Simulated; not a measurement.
**CeTe2 (UAs2 type): zero-pressure volume and bulk modulus with LDA**

An exercise on one series of results from a longer session: the logs are not shown, and one member is left open.

Program: an electronic-structure code. Level of theory: DFT LDA, scalar-relativistic, plane waves, PAW. These are calculated values, not measurements.

1 further run of the same task is left out (set aside as unsound or not needed). Runs told in other sessions of the task aren't counted.

### The system as given

It takes space group P4/nmm (No. 129, tetragonal). Conventional cell: a = 4.561 Å, b = 4.561 Å, c = 8.955 Å, α = 90.00°, β = 90.00°, γ = 90.00°. Around Ce (site symmetry 4mm) lie 9 Te at 3.29 to 3.34 Å. Around Te (site symmetry 4mm) lie 5 Ce at 3.29 to 3.34 Å. Te (site symmetry -4m2) is surrounded by 4 Te at 3.23 Å and 4 Ce at 3.31 Å.

Coordinates:

```cif
data_structure
_symmetry_space_group_name_H-M 'P 1'
_symmetry_Int_Tables_number 1
_cell_length_a 4.5615
_cell_length_b 4.5615
_cell_length_c 8.9549
_cell_angle_alpha 90.000
_cell_angle_beta 90.000
_cell_angle_gamma 90.000
_cell_volume 186.33
loop_
_atom_site_label
_atom_site_type_symbol
_atom_site_fract_x
_atom_site_fract_y
_atom_site_fract_z
_atom_site_occupancy
Ce1 Ce 0.50000 0.00000 0.26727 1
Ce2 Ce 0.00000 0.50000 0.73273 1
Te1 Te 0.50000 0.00000 0.63425 1
Te2 Te 0.00000 0.50000 0.36575 1
Te3 Te 0.00000 0.00000 0.00000 1
Te4 Te 0.50000 0.50000 0.00000 1
```

At PBE, an earlier run found -0.84 GPa for this cell of 31.054 Å³/atom (6×6×4 mesh), metallic.

Set-up of the first run:

input.yaml

```yaml
crystal:
  lattice:
    - [4.5614798129, 0.0, 0.0]
    - [0.0, 4.5614798129, 0.0]
    - [0.0, 0.0, 8.9548864167]
  atoms:
    - { symbol: Ce, position: [0.5, 0.0, 0.2672728394] }
    - { symbol: Ce, position: [0.0, 0.5, 0.7327271606] }
    - { symbol: Te, position: [0.5, 0.0, 0.6342459972] }
    - { symbol: Te, position: [0.0, 0.5, 0.3657540028] }
    - { symbol: Te, position: [0.0, 0.0, 0.0] }
    - { symbol: Te, position: [0.5, 0.5, 0.0] }
basis:
  ecutwfc: 420
  ecutrho_ratio: 4
kpoints:
  mp_grid: { grid: [6, 6, 4] }
hamiltonian:
  xc: lda
scf:
  occupations: { method: gaussian, width: 0.05 }
output:
  forces: true
  stress: true
  eigenvalues: true
relax:
  f_tol: 0.02
  max_steps: 40
  cell: { stress_tol: 0.2, fix: [volume] }
```

Run with:

```sh
$ dft run input.yaml --threads 8 --pin off --max-ram 12288MiB --backend cpu --events-out ev --progress --plain --runs-dir out
```

Among the steps run: At the given cell; Stepping to 30.014 Å³/atom; Stepping to 28.214 Å³/atom; Stepping to 28.244 Å³/atom; Volume × 0.98 of the new zero; Volume × 1.02 of the new zero; Volume × 0.96 of the new zero; Volume × 1.04 of the new zero.

One of the session's tables, all rows but one given; the rest of the session is left out.

It belongs to the step «Energy and pressure against volume». 

| volume (Å³/atom) | energy (meV/atom) | pressure (GPa) |
| --- | --- | --- |
| 27.114 | 9.76 | 2.90 |
| 27.679 | ? | ? |
| 28.244 | 0.00 | 0.00 |
| 28.809 | 2.29 | -1.23 |
| 29.374 | 8.71 | -2.34 |

Q: Estimate the row for volume (Å³/atom) = 27.679 from the others.

Worked estimate for «energy (meV/atom)». A straight line through the neighbours (27.114, 9.76) and (28.244, 0.00) gives 9.76 + (0.00 − 9.76) × (27.679 − 27.114) / (28.244 − 27.114) = 4.88; a parabola fitted to 3 rows on both sides gives 2.49.

The run gave: energy (meV/atom): 2.32; pressure (GPa): 1.37. In «energy (meV/atom)» the line misses by +2.56 and the parabola by +0.17.

Wall-clock times with 6 atoms in the input, where recorded: LDA fixed-volume relaxation (8 runs), 7.3 to 14 s each; PBE fixed-volume relaxation, 30 s. They ran on 8 threads of Arm Neoverse V1. The times give a sense of scale, and aren't a controlled comparison. The hosts were shared, so the times are rough. The program was a development build.
